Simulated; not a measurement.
WS2 placed in the structure of MgH2 (space group No. 136): a relaxation of cell and atoms (PBEsol). It starts from a supercell of the PBEsol minimum, slightly strained and with each coordinate displaced at random by about 0.15 Å.

```yaml
crystal:
  lattice:
    - [5.7283665783, 0.0140413711, 0.0632678082]
    - [0.0140413711, 5.8112338875, -0.0505596002]
    - [0.0345420607, -0.0276038135, 3.2291078383]
  atoms:
    - { symbol: W, position: [0.4915621693, 0.5361623031, 0.5584473259] }
    - { symbol: W, position: [0.0253195447, -0.004863315, -0.0508167653] }
    - { symbol: S, position: [0.7048066285, 0.7040074247, 0.0388677555] }
    - { symbol: S, position: [0.7900645275, 0.1837538393, 0.5466040098] }
    - { symbol: S, position: [0.2978065147, 0.2360418147, 0.0107450822] }
    - { symbol: S, position: [0.2403197841, 0.7614167196, 0.5256896461] }
kpoints:
  mp_grid: { grid: [4, 4, 6] }
hamiltonian:
  xc: pbesol
scf:
  occupations: { method: fermi_dirac, width: 0.05 }
relax:
  f_tol: 0.01
  cell: {}
  max_steps: 120
output:
  write_density: true
  write_potential: true
  elf: true
  volumetric_format: npy
```

The trajectory has 12 recorded frames, each with positions in Å and forces in eV/Å. The last, and any step after a large change of cell, is solved on a basis re-selected at its cell; pressure is positive in compression.

Step 1: energy 0.0 meV/atom from step 1, largest force component 8.546 eV/Å, pressure +15.24 GPa
```xyz
6
Lattice="5.7284 0.0140 0.0633 0.0140 5.8112 -0.0506 0.0345 -0.0276 3.2291" Properties=species:S:1:pos:R:3:forces:R:3 pbc="T T T"
W     2.8427    3.1073    1.8073    5.2075   -8.5464   -1.1433
W     0.1432   -0.0265   -0.1622   -2.7255   -1.0768    2.6725
S     4.0486    4.1000    0.1345    1.7708    0.8919    0.4529
S     4.5472    1.0638    1.8057   -0.5046    0.6033   -1.6568
S     1.7096    1.3756    0.0416    2.8588    3.2100    0.2340
S     1.4055    4.4136    1.6742   -6.6069    4.9180   -0.5593
```

Step 2: energy -367.3 meV/atom from step 1, largest force component 1.662 eV/Å, pressure -1.53 GPa
```xyz
6
Lattice="5.8546 -0.0309 0.0161 -0.0310 5.8985 -0.0555 0.0091 -0.0311 3.2127" Properties=species:S:1:pos:R:3:forces:R:3 pbc="T T T"
W     2.9425    2.9691    1.6860   -0.4739   -1.2061   -0.7076
W     0.0804    0.0297   -0.0557   -0.1805   -0.8342    1.6621
S     4.1802    4.0941    0.0675    0.5949    0.4292    0.1609
S     4.6203    1.0577    1.7044   -0.3343    0.8375   -0.7275
S     1.8004    1.4867    0.0350    0.4404    0.9719    0.2814
S     1.2447    4.4871    1.7048   -0.0465   -0.1984   -0.6694
```

Step 3: energy -399.0 meV/atom from step 1, largest force component 0.779 eV/Å, pressure -0.59 GPa
```xyz
6
Lattice="5.9133 0.0002 -0.0197 0.0003 5.8575 0.0135 -0.0102 0.0071 3.1418" Properties=species:S:1:pos:R:3:forces:R:3 pbc="T T T"
W     2.9787    2.9163    1.5894   -0.0522   -0.5208    0.1784
W     0.0826   -0.0096    0.0432   -0.0214   -0.4761    0.6049
S     4.2835    4.0593    0.0188    0.0851    0.7785    0.3232
S     4.7690    1.2272    1.6535   -0.7458    0.1636   -0.4623
S     1.7451    1.5741    0.0499    0.4415   -0.2784    0.0920
S     1.2034    4.3995    1.7475    0.2928    0.3331   -0.7362
```

Step 4: energy -437.4 meV/atom from step 1, largest force component 0.218 eV/Å, pressure +1.09 GPa
```xyz
6
Lattice="5.8935 0.0033 0.0119 0.0038 5.6898 -0.0032 0.0072 -0.0012 3.1760" Properties=species:S:1:pos:R:3:forces:R:3 pbc="T T T"
W     2.9966    2.7775    1.6507    0.1344    0.0119    0.1557
W     0.0648   -0.0580    0.0679   -0.1402   -0.2072   -0.0656
S     4.1515    4.0993    0.0762   -0.0235    0.1922   -0.0530
S     4.7932    1.2491    1.6686   -0.0002    0.2184    0.0323
S     1.8514    1.4295    0.0825    0.0571   -0.1587   -0.0931
S     1.1911    4.2589    1.6521   -0.0277   -0.0566    0.0237
```

Question: How does the relaxation go on, and where does it end?

Answer:
Step 5: energy -445.1 meV/atom from step 1, largest force component 0.170 eV/Å, pressure +0.25 GPa
```xyz
6
Lattice="5.9181 0.0016 0.0067 0.0022 5.6555 -0.0030 0.0044 -0.0009 3.1737" Properties=species:S:1:pos:R:3:forces:R:3 pbc="T T T"
W     3.0099    2.7544    1.6531    0.0653    0.0177    0.0848
W     0.0584   -0.0685    0.0691   -0.0903   -0.0925   -0.0518
S     4.1181    4.1312    0.0742   -0.0850    0.1444   -0.0426
S     4.8587    1.2977    1.6607    0.0926    0.1703    0.0234
S     1.9045    1.3668    0.0767    0.0902   -0.1348   -0.0567
S     1.1533    4.1877    1.6476   -0.0729   -0.1051    0.0428
```

Step 6: energy -452.1 meV/atom from step 1, largest force component 0.294 eV/Å, pressure +0.27 GPa
```xyz
6
Lattice="5.9258 0.0027 0.0017 0.0036 5.5833 -0.0010 0.0016 0.0006 3.1816" Properties=species:S:1:pos:R:3:forces:R:3 pbc="T T T"
W     3.0212    2.7015    1.6642   -0.0390    0.1454    0.0704
W     0.0487   -0.0889    0.0809   -0.0358    0.1088   -0.2367
S     4.0638    4.1484    0.0806   -0.1359    0.0315   -0.0990
S     4.9096    1.3379    1.6544    0.2330    0.1402    0.0368
S     1.9555    1.2971    0.0759    0.0758   -0.1316   -0.0493
S     1.1224    4.1039    1.6304   -0.0981   -0.2944    0.2779
```

Step 7: energy -470.1 meV/atom from step 1, largest force component 0.512 eV/Å, pressure -1.23 GPa
```xyz
6
Lattice="5.9617 0.0020 -0.0009 0.0034 5.4403 -0.0039 0.0003 -0.0003 3.1785" Properties=species:S:1:pos:R:3:forces:R:3 pbc="T T T"
W     3.0510    2.6088    1.6747   -0.1683    0.3205   -0.0822
W     0.0336   -0.1129    0.0935    0.0119    0.4103   -0.4509
S     3.9631    4.1864    0.0837   -0.1039   -0.1213   -0.1101
S     5.0519    1.4372    1.6396    0.2753    0.0353    0.0884
S     2.0852    1.1379    0.0690   -0.0469   -0.1325    0.0475
S     1.0254    3.8939    1.6075    0.0319   -0.5122    0.5073
```

Step 8: energy -478.9 meV/atom from step 1, largest force component 0.451 eV/Å, pressure -3.10 GPa
```xyz
6
Lattice="6.0000 -0.0096 -0.0069 -0.0079 5.3079 -0.0069 -0.0023 -0.0018 3.1346" Properties=species:S:1:pos:R:3:forces:R:3 pbc="T T T"
W     3.0711    2.5302    1.6510   -0.1934    0.3992   -0.2375
W     0.0212   -0.1123    0.0933    0.1117    0.4092   -0.4512
S     3.8684    4.2128    0.0708    0.2749   -0.3684   -0.0277
S     5.1948    1.5357    1.6045   -0.0841   -0.1472    0.1853
S     2.2190    0.9650    0.0557   -0.3419    0.0831    0.1680
S     0.9018    3.6678    1.5985    0.2328   -0.3759    0.3631
```

Step 9: energy -492.3 meV/atom from step 1, largest force component 0.065 eV/Å, pressure +0.47 GPa
```xyz
6
Lattice="5.9714 0.0001 -0.0020 0.0019 5.2560 0.0012 0.0004 0.0029 3.1189" Properties=species:S:1:pos:R:3:forces:R:3 pbc="T T T"
W     3.0363    2.5566    1.6258    0.0056   -0.0016    0.0146
W     0.0484   -0.0743    0.0660    0.0216    0.0132    0.0053
S     3.9022    4.1413    0.0670   -0.0647    0.0104   -0.0046
S     5.1568    1.5131    1.6218    0.0584    0.0259    0.0149
S     2.1720    0.9710    0.0713    0.0393   -0.0351   -0.0261
S     0.9158    3.5986    1.6283   -0.0602   -0.0130   -0.0042
```

Step 10: energy -492.3 meV/atom from step 1, largest force component 0.022 eV/Å, pressure -0.07 GPa
```xyz
6
Lattice="5.9516 -0.0008 -0.0010 0.0008 5.2987 -0.0089 0.0010 -0.0030 3.1088" Properties=species:S:1:pos:R:3:forces:R:3 pbc="T T T"
W     3.0261    2.5731    1.6157    0.0059    0.0108    0.0149
W     0.0498   -0.0739    0.0680   -0.0075   -0.0011   -0.0123
S     3.8780    4.1767    0.0634    0.0187   -0.0225   -0.0149
S     5.1497    1.5253    1.6225   -0.0208   -0.0165   -0.0123
S     2.1731    0.9741    0.0610   -0.0176    0.0144    0.0104
S     0.9027    3.6220    1.6113    0.0212    0.0148    0.0141
```

Step 11: energy -492.6 meV/atom from step 1, largest force component 0.004 eV/Å, pressure -0.01 GPa
```xyz
6
Lattice="5.9697 -0.0010 -0.0015 0.0008 5.2767 -0.0017 0.0008 0.0010 3.1107" Properties=species:S:1:pos:R:3:forces:R:3 pbc="T T T"
W     3.0352    2.5649    1.6210   -0.0002    0.0007   -0.0010
W     0.0495   -0.0733    0.0669    0.0017   -0.0006    0.0030
S     3.8932    4.1597    0.0650   -0.0005    0.0044   -0.0009
S     5.1621    1.5219    1.6207   -0.0014    0.0033   -0.0006
S     2.1769    0.9691    0.0664   -0.0023   -0.0035   -0.0004
S     0.9084    3.6083    1.6210    0.0027   -0.0044   -0.0001
```

Step 12: energy -492.5 meV/atom from step 1, largest force component 0.004 eV/Å, pressure -0.02 GPa
```xyz
6
Lattice="5.9697 -0.0010 -0.0015 0.0008 5.2767 -0.0017 0.0008 0.0010 3.1107" Properties=species:S:1:pos:R:3:forces:R:3 pbc="T T T"
W     3.0352    2.5649    1.6210   -0.0002    0.0007   -0.0010
W     0.0495   -0.0733    0.0669    0.0017   -0.0006    0.0030
S     3.8932    4.1597    0.0650   -0.0005    0.0045   -0.0009
S     5.1621    1.5219    1.6207   -0.0015    0.0033   -0.0006
S     2.1769    0.9691    0.0664   -0.0024   -0.0035   -0.0004
S     0.9084    3.6083    1.6210    0.0028   -0.0044    0.0000
```

The walk took 11 steps and changed the volume by -8.8 %. The last SCF, on a fresh basis, lies 492 meV an atom below the first. Final cell: space group Pnnm (No. 58), orthorhombic; conventional cell a = 5.277 Å, b = 5.970 Å, c = 3.111 Å, 16.33 Å³ an atom. W has 6 S at 2.37–2.39 Å; S has 3 W at 2.37–2.39 Å.

Command: `dft run input.yaml --threads 2 --pin off --max-ram 2211MiB --backend cpu --events-out ev --progress --plain --runs-dir out`. Wall time 88 s on 2 threads of Arm Neoverse V2 (shared host), load about 0.4 per core; peak host memory 0.43 GiB.

No spin polarisation and no zero-point or thermal motion; the cell was built from a prototype and may be hypothetical.

Overlapping bands make a metal at that level, for which these meshes are coarse; small forces, stresses and energy differences are uncertain. A small overlap in a semilocal functional can be an artefact that a hybrid or GW lifts.
